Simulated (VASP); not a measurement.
# ZnS (P6_3mc) in VASP: notebook, part 2 of 2

VASP 6.6.1.

**3. Single point, revPBE**

This run uses another cell than the first one, of 20.72 Å³/atom.

INCAR

```
PREC = Accurate
ENCUT = 520
EDIFF = 1E-6
ISMEAR = -1
SIGMA = 0.05
LREAL = F
LASPH = T
NELM = 100
ALGO = Normal
ISIF = 2
LWAVE = F
LCHARG = F
GGA = RE
NBANDS = 66
```

KPOINTS

```
regular mesh
0
Gamma
  8 8 2
```

POSCAR

```
ZnS
1.0
    3.8830096360      0.0000000000      0.0000000000
   -1.9415048180      3.3627849879      0.0000000000
    0.0000000000      0.0000000000     19.0442796415
Zn S
6 6
Direct
    0.3333333333      0.6666666667      0.8332405116
    0.6666666667      0.3333333333      0.3332405116
    0.6666666667      0.3333333333      0.6667197168
    0.3333333333      0.6666666667      0.1667197168
    0.0000000000      0.0000000000      0.4999731199
    0.0000000000      0.0000000000     -0.0000268801
    0.3333333333      0.6666666667      0.9582068470
    0.6666666667      0.3333333333      0.4582068470
    0.6666666667      0.3333333333      0.7916822086
    0.3333333333      0.6666666667      0.2916822086
    0.0000000000      0.0000000000      0.6251775960
    0.0000000000      0.0000000000      0.1251775960
```

Potentials or basis: VASP PAW PBE potentials, release 64 (Zn, S).

Run with:

```
> cat potpaw_PBE.64/Zn/POTCAR potpaw_PBE.64/S/POTCAR > POTCAR
> mpirun -np 1 vasp_std > vasp.out
```

OUTCAR:

```text
PREC = Accurate
   ENCUT = 520
   EDIFF = 1E-6
   ISMEAR = -1
   LREAL = F
   LASPH = T
   NELM = 100
   ISIF = 2
   GGA = RE

 ion  position               nearest neighbor table
   1  0.333  0.667  0.833-   9 2.38   9 2.38   9 2.38   7 2.38
   2  0.667  0.333  0.333-  10 2.38  10 2.38  10 2.38   8 2.38
   3  0.667  0.333  0.667-  11 2.38  11 2.38  11 2.38   9 2.38
   4  0.333  0.667  0.167-  12 2.38  12 2.38  12 2.38  10 2.38
   5  0.000  0.000  0.500-   8 2.38   8 2.38   8 2.38  11 2.38
   6  0.000  0.000  1.000-   7 2.38   7 2.38   7 2.38  12 2.38
   7  0.333  0.667  0.958-   6 2.38   6 2.38   6 2.38   1 2.38
   8  0.667  0.333  0.458-   5 2.38   5 2.38   5 2.38   2 2.38
   9  0.667  0.333  0.792-   1 2.38   1 2.38   1 2.38   3 2.38
  10  0.333  0.667  0.292-   2 2.38   2 2.38   2 2.38   4 2.38
  11  0.000  0.000  0.625-   3 2.38   3 2.38   3 2.38   5 2.38
  12  0.000  0.000  0.125-   4 2.38   4 2.38   4 2.38   6 2.38

  LATTYP: Found a hexagonal cell.
 ALAT       =     3.8830096360
 C/A-ratio  =     4.9045151639

  Lattice vectors:

 A1 = (   3.8830096360,   0.0000000000,   0.0000000000)
 A2 = (  -1.9415048180,   3.3627849879,   0.0000000000)
 A3 = (   0.0000000000,   0.0000000000,  19.0442796415)

Analysis of symmetry for initial positions (statically):
=====================================================================
 Subroutine PRICEL returns:
 Original cell was already a primitive cell.

 Routine SETGRP: Setting up the symmetry group for a
 hexagonal supercell.

 Subroutine GETGRP returns: Found 12 space group operations
 (whereof  6 operations were pure point group operations)
 out of a pool of 24 trial point group operations.

The static configuration has the point symmetry C_3v.
 The point group associated with its full space group is C_6v.

[... 153 lines left out ...]
   GGA     = RE    functional components
   LHFCALC =     F    Hartree Fock is set to
   AEXX    =    0.0000 exact exchange contribution
   IVDW    =     0    specifies the selected vdW correction
   LEPSILON=     F    determine dielectric tensor
   LRPA    =     F    only Hartree local field effects (RPA)
 non-spin polarized calculation
  energy-cutoff  :      520.00
  volume of cell :      248.67
 maximum number of plane-waves:      6725
 NGX is ok and might be reduce to    30

 number of electron     108.0000073 magnetization

 Free energy of the ion-electron system (eV)
  ---------------------------------------------------
  ext. energy  EPLUGINS =         0.00000000
  ---------------------------------------------------
  free energy    TOTEN  =       -37.70347789 eV

  energy without entropy =      -37.70347789  energy(sigma->0) =      -37.70347789

 E-fermi :   2.8357     XC(G=0):  -9.2286

 val. band max:        1.7500892246   @ k =   0.0000   0.0000   0.0000
 cond. band min:       3.7983910039   @ k =   0.0000   0.0000   0.0000
 fundamental gap:      2.0483017793
 Fermi energy:         2.8356826321

 k-point     1 :       0.0000    0.0000    0.0000
  band No.  band energies     occupation
      1     -11.0540      2.00000
      2     -10.8733      2.00000
      3     -10.8660      2.00000
      4     -10.4609      2.00000
      5     -10.4523      2.00000
      6     -10.2213      2.00000
[... 1369 lines left out ...]
     65       8.4219      0.00000
     66       8.4219      0.00000

------------------------ aborting loop because EDIFF is reached ----------------------------------------

  FORCE on cell =-STRESS in cart. coord.  units (eV):
  Direction    XX          YY          ZZ          XY          YZ          ZX
  --------------------------------------------------------------------------------------
  -------------------------------------------------------------------------------------
  Total        0.1629112      0.1629112      0.1211232      0.0000000      0.0000000      0.0000000
  in kB        1.0496137      1.0496137      0.7803794      0.0000000      0.0000000      0.0000000
  external PRESSURE =       0.9598689 kB  Pullay stress =       0.0000000 kB

 VOLUME and BASIS-vectors are now :
 -----------------------------------------------------------------------------
  energy-cutoff  :      520.00
  volume of cell :      248.67
      direct lattice vectors                 reciprocal lattice vectors
     3.883009636  0.000000000  0.000000000     0.257532196  0.148686283  0.000000000
    -1.941504818  3.362784988  0.000000000     0.000000000  0.297372566  0.000000000
     0.000000000  0.000000000 19.044279642     0.000000000  0.000000000  0.052509206

 POSITION                                       TOTAL-FORCE (eV/Angst)
 -----------------------------------------------------------------------------------
     -0.00000      2.24186     15.86847         0.000000     -0.000000      0.003707
      1.94150      1.12093      6.34633        -0.000000      0.000000      0.003707
      1.94150      1.12093     12.69720         0.000000     -0.000000      0.006414
     -0.00000      2.24186      3.17506        -0.000000      0.000000      0.006414
      0.00000      0.00000      9.52163        -0.000000      0.000000      0.009322
      0.00000      0.00000     19.04377         0.000000      0.000000      0.009322
     -0.00000      2.24186     18.24836        -0.000000      0.000000     -0.005235
      1.94150      1.12093      8.72622         0.000000     -0.000000     -0.005235
      1.94150      1.12093     15.07702         0.000000     -0.000000     -0.004670
     -0.00000      2.24186      5.55488        -0.000000      0.000000     -0.004670
      0.00000      0.00000     11.90606        -0.000000      0.000000     -0.009538
      0.00000      0.00000      2.38392         0.000000      0.000000     -0.009538
 -----------------------------------------------------------------------------------
    total drift:                               -0.000001     -0.000001     -0.000247

  FREE ENERGIE OF THE ION-ELECTRON SYSTEM (eV)
  ---------------------------------------------------
  free  energy   TOTEN  =       -37.7034778861 eV

  energy  without entropy=      -37.7034778860  energy(sigma->0) =      -37.70347789
```

Wall time 7.6 min (1 thread of Intel Xeon Platinum 8259CL at 2.50GHz (Skylake/Cascade Lake), shared host); peak memory 0.48 GiB.

What came out:

| Item | Value |
| --- | --- |
| Free energy | -37.7035 eV |
| Pressure | 0.1 GPa |
| Largest force | 0.010 eV/Å |
| Band gap on the k mesh | 2.05 eV |

Forces on the atoms (eV/Å):
```
Zn   0.000  0.000  0.004
Zn   0.000  0.000  0.004
Zn   0.000  0.000  0.006
Zn   0.000  0.000  0.006
Zn   0.000  0.000  0.009
Zn   0.000  0.000  0.009
S    0.000  0.000 -0.005
S    0.000  0.000 -0.005
S    0.000  0.000 -0.005
S    0.000  0.000 -0.005
S    0.000  0.000 -0.010
S    0.000  0.000 -0.010
```

Levels at points of the mesh, in eV from the valence-band top:
```tsv
k point	band 51	band 52	band 53	band 54	band 55	band 56	band 57	band 58
(0.00, 0.00, 0.00)	-0.22	-0.02	0.00	0.00	2.05	3.11	3.23	3.24
(0.50, 0.00, 0.00)	-1.15	-1.15	-0.99	-0.80	3.45	3.68	3.76	3.95
(0.00, 0.00, 0.50)	-0.06	-0.06	-0.06	-0.06	2.51	2.51	3.25	3.25
(0.50, 0.00, 0.50)	-1.10	-1.10	-0.90	-0.90	3.45	3.45	3.94	3.94
```

Caveat: the PAW data sets were made with another functional, which shifts forces and pressure a little.

**4. How close it comes**

Step 2. Against the measured gap of ZnS, 3.911 eV (direct; 4 K; a printed reference work, monograph), the calculated 1.99 eV is off by -1.92 eV. The value is that of PBE on a finite k mesh, which can miss the band edges, without temperature or zero-point motion. Semilocal functionals fall short of measured gaps as a rule.

Step 3. A measured gap of ZnS is 3.911 eV (direct; 4 K; a printed reference work, monograph); the calculated 2.05 eV misses it by -1.86 eV. The value is that of revPBE on a finite k mesh, which can miss the band edges, without temperature or zero-point motion. Semilocal functionals fall short of measured gaps as a rule.
